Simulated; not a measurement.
## What a trial cell of InSbO2 relaxes into

All numbers below come from DFT PBE, scalar-relativistic, plane waves, PAW. Cutoff 420 eV, Gaussian smearing, Γ-centred meshes. Cell and atoms relax first on a coarse mesh, the cell is then made exact in the group found at 0.06 to 0.08 Å, and last on a converged mesh; the steps can't lower the symmetry of their start. No spin polarisation.

The guess for InSbO2 was proposed by analogy with related compounds (P4mm, No. 99). Its size is a guess.

```
In Sb O
1.0
     3.85000    0.00000    0.00000
     0.00000    3.85000    0.00000
     0.00000    0.00000    4.75000
In Sb O
1 1 2
Cartesian
  0.0000 0.0000 1.3300
  1.9250 1.9250 3.7525
  0.0000 1.9250 0.0000
  1.9250 0.0000 0.0000
```

Formation energies are uncorrected and refer to the elements' standard structures at the same level (O₂ as a molecule).

Task: Describe the relaxed structure.

Result: The symmetry stays P4mm (No. 99). The volume per atom grows by 4.0 %, from 17.6 to 18.3 Å³. The shortest distance goes from 2.17 Å (Sb–O) to 2.16 Å (Sb–O). Conventional cell: a = 3.809 Å, c = 5.046 Å. In is surrounded by 4 O at 2.37 Å; around Sb lie 4 O at 2.16 Å; around O lie 2 Sb at 2.16 Å, 2 In at 2.37 Å and 4 O at 2.69 Å.

```
In Sb O
1.0
     3.80881    0.00000    0.00000
     0.00000    3.80881    0.00000
     0.00000    0.00000    5.04622
In Sb O
1 1 2
Direct
  0.00000 0.00000 0.27791
  0.50000 0.50000 0.79744
  0.00000 0.50000 0.99733
  0.50000 0.00000 0.99733
```

Task: Give its energy and gap.

Result: The formation energy is −1.052 eV/atom. The gap on the 10×10×8 mesh of the 4-atom cell is 0.51 eV.

The last run used Gaussian smearing of 0.02 eV. Weakly bound directions are ill-defined at this level, which has no dispersion term. Spin–orbit coupling, which can matter for Sb, is left out. Kohn–Sham gaps at this level usually fall short of measured ones. The missing spin–orbit coupling can work the other way here. Symmetry constrained the relaxation, so the result can be a saddle point. Another cell of the same search, in Cmcm, lies 103 meV/atom lower, so this cell isn't the stable form at this level.

Run times: 3 of the runs behind this (PBE cell relaxation; inputs of 4 to 24 atoms) needed 5.2 s to 4.8 min of wall time each, on 1 to 4 threads of AMD EPYC 9R45 (Zen 5). Launch command of the longest: `dft run input.yaml --threads 4 --pin off --max-ram 10240MiB --backend cpu --events-out ev --progress --plain --runs-dir out`. The hosts were shared, and the program was a development build.
